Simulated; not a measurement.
**Infrared modes and screening in SrTiO₃ (tetragonal BaTiO3 sites, P4mm)**

Perturbation theory with PBEsol on the PBEsol cell, ground state and force constants on a 6×6×6 mesh. No spin polarisation and no zero-point or thermal motion; the cell was built from a prototype and may be hypothetical.

It is tetragonal, P4mm (No. 99); a = 3.888 Å, c = 3.905 Å in the conventional setting, 11.80 Å³ an atom. Sr is surrounded by 12 O at 2.71–2.80 Å; Ti is surrounded by 6 O at 1.88–2.02 Å; O is surrounded by 2 Ti at 1.95 Å and 4 Sr at 2.71–2.80 Å; O is surrounded by 2 Ti at 1.88–2.02 Å and 4 Sr at 2.75 Å.

```cif
data_structure
_symmetry_space_group_name_H-M 'P4mm'
_symmetry_Int_Tables_number 99
_cell_length_a 3.8879
_cell_length_b 3.8879
_cell_length_c 3.9047
_cell_angle_alpha 90.000
_cell_angle_beta 90.000
_cell_angle_gamma 90.000
_cell_volume 59.02
loop_
_atom_site_label
_atom_site_type_symbol
_atom_site_symmetry_multiplicity
_atom_site_Wyckoff_symbol
_atom_site_fract_x
_atom_site_fract_y
_atom_site_fract_z
_atom_site_occupancy
Sr1 Sr 1 b 0.50000 0.50000 0.58188 1
Ti1 Ti 1 a 0.00000 0.00000 0.08408 1
O1 O 2 c 0.00000 0.50000 0.06418 1
O2 O 1 a 0.00000 0.00000 0.56569 1
```

Optical modes without the longitudinal term (negative means imaginary):
```csv
ω (cm⁻¹),degeneracy,"IR intensity, summed over the level ((D/Å)²/amu)"
-47,2,134.79
114,1,30.10
158,2,6.32
198,1,30.76
233,2,0.08
235,1,0.00
534,2,30.95
547,1,17.70
```

One optical level at Γ is imaginary (47i cm⁻¹, printed negative), so this structure is unstable at this level. Of the real levels 6 are infrared active, the strongest at 534 cm⁻¹.

The clamped-ion dielectric constant comes out as 6.25 along x and y, 6.03 along z. Born charges, averaged over directions: Sr +2.56, Ti +7.09, O -3.25 to -3.15 e. The program notes that the ground state's band table doesn't vouch for all the bands that the response reads.

For comparison, on the r2SCAN cell the mean ε∞ is 5.52 with r2SCAN (ground state on 6×6×6; least gap 2.28 eV).

Time and hardware: 7 timed runs behind this took 5.2 to 62 s of wall time each (median 25 s), on 2 threads of AMD EPYC 7R13 (Zen 3), plus one NVIDIA H100 GPU for 2 of the runs. Among them: PBE band structure (5 atoms), 5.2 s on 2 threads; r2SCAN single point (5 atoms), 7.5 s on 2 threads; PBEsol relaxation (5 atoms), 25 s on 2 threads; PBE relaxation (5 atoms), 25 s on 2 threads; r2SCAN relaxation (5 atoms), 36 s on 2 threads; PBEsol phonon run, 44 s on one NVIDIA H100 GPU, with 2 threads. This isn't a like-for-like benchmark. The hosts were shared with other jobs. The program was a development build.
